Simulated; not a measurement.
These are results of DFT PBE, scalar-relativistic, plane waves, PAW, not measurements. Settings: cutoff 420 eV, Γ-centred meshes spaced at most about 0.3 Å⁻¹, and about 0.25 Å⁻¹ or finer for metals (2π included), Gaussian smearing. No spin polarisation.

These are static total energies at zero pressure.

Two forms of ZrGe5 were relaxed alike.

A. Space group P-62m (No. 189), hexagonal, a = 5.151 Å, c = 4.917 Å. Zr has 12 Ge at 2.94–2.97 Å; Ge on a site of symmetry m2m is surrounded by 2 Ge at 2.79 Å, 2 Zr at 2.94 Å and 8 Ge at 3.03–3.07 Å; Ge on a site of symmetry -6 is surrounded by 9 Ge at 2.97–3.03 Å and 3 Zr at 2.97 Å.

B. Space group F-43m (No. 216), cubic, a = 7.697 Å. Zr is surrounded by 16 Ge at 3.19–3.33 Å; Ge on a site of symmetry 3m is surrounded by 6 Ge at 2.71–2.74 Å, 3 Ge at 3.19 Å and 3 Zr at 3.19 Å; Ge on a site of symmetry -43m has 12 Ge at 3.19 Å and 4 Zr at 3.33 Å.

Question: Which is lower in energy, and by how much?

Answer: A is lower, by 143 meV/atom. A has Zr and Ge ordered on hcp sites, space group P-62m (No. 189), 18.8 Å³/atom and no gap on its mesh; B has space group F-43m (No. 216), 19.0 Å³/atom and no gap. Counting Ge atoms around Zr (those within 1.25 times the shortest such distance or 1.15 times the sum of covalent radii, 1.27 where that leaves under three), A has Zr 12 and B has Zr 16. Both come from invented guesses.

Cells relaxed within their symmetry can be saddle points.
